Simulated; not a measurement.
**Structure relaxation of YW₃**

All numbers below come from an electronic-structure code, DFT r2SCAN, scalar-relativistic, plane waves, PAW. Cutoff 500 eV, Γ-centred k mesh, Gaussian smearing, no spin polarisation in the final step.

The start puts YW₃ on the ReO3 structure type (Pm-3m, No. 221), with Y in place of Re, W in place of O, at a guessed volume.

```
CELL_PARAMETERS angstrom
4.55380 0.00000 0.00000
0.00000 4.55380 0.00000
0.00000 0.00000 4.55380
ATOMIC_POSITIONS crystal
Y 0.00000 0.00000 0.00000
W 0.50000 0.00000 0.00000
W 0.00000 0.50000 0.00000
W 0.00000 0.00000 0.50000
```

Cell and atoms relax at zero pressure; the relaxation can't lower the symmetry of the start. After a coarse first stage the cell is made exact in the group found at 0.06 Å.

Problem. Which crystal results?

Solution. It keeps Pm-3m (No. 221). The result has the ReO3 structure. Conventional cell: a = 4.813 Å. Y has 6 W at 2.41 Å; W is coordinated by 2 Y at 2.41 Å.

Space group Pm-3m (No. 221). a = 4.813 Å, b = 4.813 Å, c = 4.813 Å, α = 90.00°, β = 90.00°, γ = 90.00°
```csv
atom,site,symmetry,x,y,z
Y,1a,m-3m,0.0000,0.0000,0.0000
W,3d,4/mm.m,0.5000,0.0000,0.0000
```

Problem. What are its volume, density and gap?

Solution. The volume per atom is 27.87 Å³, the density is 9.54 g/cm³ and the gap on the 10×10×10 mesh is 0 eV (a metal).

The final run used a 10×10×10 mesh on its 4-atom cell and 0.10 eV smearing. Spin–orbit coupling is left out. A structure relaxed within its symmetry needn't be a true minimum. The steps took roughly 110 core-seconds in all.

Cost: 3 runs of about 1.9 core-minutes in all, on Arm Neoverse V2 (shared hosts).